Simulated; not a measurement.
Two free-standing sheets computed with an electronic-structure code: CaI₂ (2H monolayer, relaxed with r2SCAN, a = 4.360 Å); CdS (honeycomb monolayer, relaxed with r2SCAN, a = 4.223 Å). Levels count from the vacuum; they are Kohn-Sham or hybrid levels of free sheets, without interface dipoles, strain from stacking or quasiparticle shifts. No magnetic order and no zero-point or thermal terms; whether a cell exists isn't addressed.

```tsv
level	CaI2 valence top (eV)	CaI2 conduction bottom (eV)	CdS valence top (eV)	CdS conduction bottom (eV)
PBE	-6.71	-3.41	-5.73	-4.06
r2SCAN	-7.05	-3.35	-5.91	-3.76
HSE06	-7.40	-3.10	-6.26	-3.53
HSE06+SOC	-7.03	-3.09	-6.25	-3.53
PBE0	-7.77	-2.76	-6.62	-3.21
```

Work out the band offsets of the pair with HSE06+SOC.
Valence offset: -6.25 − (-7.03) = 0.78 eV, with CdS on top. Conduction offset: |-3.09 − (-3.53)| = 0.44 eV, with CdS lower.

Which type of alignment is that, and where do carriers collect?
Type I: both edges of CdS lie inside the gap of CaI₂, so electrons and holes collect in CdS. All levels in the table give this type.

What is the lattice mismatch?
(4.223 − 4.360)/4.360 = -3.1 %, so a stack forms a moiré pattern or strains both layers.

Do the edges of CaI₂ straddle the water redox levels at pH 0, −4.44 and −5.67 eV?
The conduction bottom, -3.09 eV, lies 1.35 eV above H⁺/H₂, and the valence top, -7.03 eV, 1.36 eV below O₂/H₂O: yes, before overpotentials and solvation.

Only the levels marked +SOC include spin-orbit coupling.

The meshes of the hybrids are coarse, so their gaps aren't converged to the digits shown.

Timing: 14 timed runs behind this (inputs of 2 to 3 atoms) took 7.5 s to 1.8 min of wall time each (median 27 s), on 2 threads of AMD EPYC 7R13 (Zen 3), plus one NVIDIA H100 GPU for 10 of the runs. For example: PBE band structure (2 runs), 7.5 to 16 s each on 2 threads; HSE06 single point (2 runs), 50 to 53 s each on one NVIDIA H100 GPU, with 2 threads. The times give a sense of scale, and aren't a controlled comparison. The hosts were shared with other jobs. The program was a development build.
